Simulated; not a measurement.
**From the elastic tensor of AlP to moduli and sound speeds**

Method: DFT r2SCAN+D3(BJ), scalar-relativistic, plane waves, PAW. Settings: 500 eV plane-wave cutoff, Γ-centred 8×8×8 mesh, fixed occupations. No spin polarisation.

Symmetry: F-43m, No. 216, cubic system. Conventional cell: a = 5.457 Å, b = 5.457 Å, c = 5.457 Å, α = 90.00°, β = 90.00°, γ = 90.00°. Al (site symmetry -43m) has 4 P at 2.36 Å as nearest neighbours. P (site symmetry -43m) has 4 Al at 2.36 Å as nearest neighbours.

The cell is the ideal cubic zincblende prototype.

Relaxed-ion constants (GPa, on the Cartesian axes of the calculation):
```
139.2  69.5  69.5   0.0   0.0   0.0
 69.5 139.2  69.5   0.0   0.0   0.0
 69.5  69.5 139.2   0.0   0.0   0.0
  0.0   0.0   0.0  67.5   0.0   0.0
  0.0   0.0   0.0   0.0  67.5   0.0
  0.0   0.0   0.0   0.0   0.0  67.5
```

Density 2.369 g/cm³; 2 atoms in 40.63 Å³.

The values that follow are for a polycrystal of randomly turned grains, by Hill's mean where one number stands.

With S = C⁻¹: B_V = (C11+C22+C33+2(C12+C13+C23))/9, G_V = (C11+C22+C33−C12−C13−C23+3(C44+C55+C66))/15, 1/B_R = S11+S22+S33+2(S12+S13+S23), 15/G_R = 4(S11+S22+S33−S12−S13−S23)+3(S44+S55+S66); Hill is their mean. Then v_l = √((B+4G/3)/ρ), v_t = √(G/ρ), v_m = [(2/v_t³+1/v_l³)/3]^(−1/3) and Θ = (ħ/k_B)·v_m·(6π²n/V)^(1/3) for n atoms in the volume V; E = 9BG/(3B+G), ν = (3B−2G)/(2(3B+G)) and A^U = 5G_V/G_R + B_V/B_R − 6.

- Bulk modulus, Voigt / Reuss / Hill: 92.7 / 92.7 / 92.7 GPa
- Shear modulus, Voigt / Reuss / Hill: 54.4 / 49.1 / 51.8 GPa
- Young's modulus: 131 GPa
- Poisson ratio: 0.265
- Pugh ratio B/G: 1.79
- Universal anisotropy index: 0.54
- Longitudinal and transverse sound speeds: 8264 and 4675 m/s
- Debye temperature from the mean sound speed: 567 K

Cost: 1 run of about 2.4 core-minutes, on Arm Neoverse N1 (shared hosts).

The elastic anisotropy of AlP lies entirely in shear: C44 is 67.5 GPa, well above the tetragonal shear stiffness (C11−C12)/2, so Young's modulus is largest along ⟨111⟩, the bond directions, and smallest along ⟨100⟩. This follows from the directional sp³ network. To first order, a tetragonal shear only bends the bond angles, whereas the C44 shear also stretches and compresses bonds, a cost that the internal displacement of the two sublattices relieves only in part.

The near equality of C12 and C44 is no sign of central forces, since the atoms don't sit at inversion centres and the Cauchy relation therefore need not hold even for purely central forces. Likewise, the Pugh ratio of 1.79 falls marginally on the ductile side of the customary divide, yet tetrahedral semiconductors of this kind are brittle at ordinary temperatures. The criterion, drawn from metals, misses the high lattice resistance to dislocation glide that directional bonds create. The constants satisfy the Born criteria, which establishes stability against small homogeneous strains but not against phonons at finite wavevector.
